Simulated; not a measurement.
**ZrP, relaxed from a wurtzite start to space group P6_3/mmc (read at 0.02 Å)**

The computed numbers are results of PBEsol, scalar-relativistic (no spin polarisation) in a plane-wave PAW code at 420 eV, 8×8×6 k-mesh, Gaussian smearing of 0.05 eV; PAW files: the program's generated set soft_2.

```xyz
4
Lattice="4.4340 0.0000 0.0000 -2.2170 3.8400 0.0000 0.0000 0.0000 5.1307" Properties=species:S:1:pos:R:3 pbc="T T T"
Zr    2.2170    1.2800    0.3212
Zr    0.0000    2.5600    2.8865
P     2.2170    1.2800    2.8865
P     0.0000    2.5600    0.3212
```

This is a trial structure; measured cells of the compound in the Crystallography Open Database are in space group Fm-3m (rock salt).

The cell above was scaled in volume, and shape and atoms were relaxed at each volume within its symmetry. Energies are counted from the cell above.

```csv
V (Å³/atom),ΔE (meV/atom),P (GPa)
20.97,13.0,4.9
21.40,3.1,2.3
21.84,0.0,0.0
22.28,?,?
22.71,11.3,-4.0
```

Question: Fill in the withheld row.

Answer: ΔE (meV/atom): 2.9, P (GPa): -2.1.

Question: What do the points give for the equilibrium volume, the bulk modulus and its pressure derivative (third-order Birch–Murnaghan)?

Answer: V0 = 21.84 Å³/atom, B0 = 111 GPa, B0′ = 4.0.

B0·V0 = 110.9 GPa × 21.84 Å³ = 15.11 eV/atom sets the scale: near the minimum ΔE ≈ ½ B0 V0 x², with x = V/V0 − 1, and a pressure of 1.1 GPa squeezes the volume by about 1 %. At the ends of the curve: x = −4.0 % predicts 12.1 meV/atom and the run gives 13.0; x = +4.0 % predicts 12.1 meV/atom and the run gives 11.3. Compression costs more and expansion less than the parabola says, since the crystal stiffens as it shrinks; B0′ measures that. The run is a metal.

Wall times with 4 atoms in the input, where recorded: PBEsol single point, 22 s; PBEsol fixed-volume relaxation (4 runs), 36 to 52 s each. They ran on 4 threads (processor not recorded). Launch command: `dft run input.yaml --threads 4 --pin off --max-ram 4096MiB --backend cpu --events-out ev --progress --plain --runs-dir out`. Each time covers all that its run computed. The program was a development build.
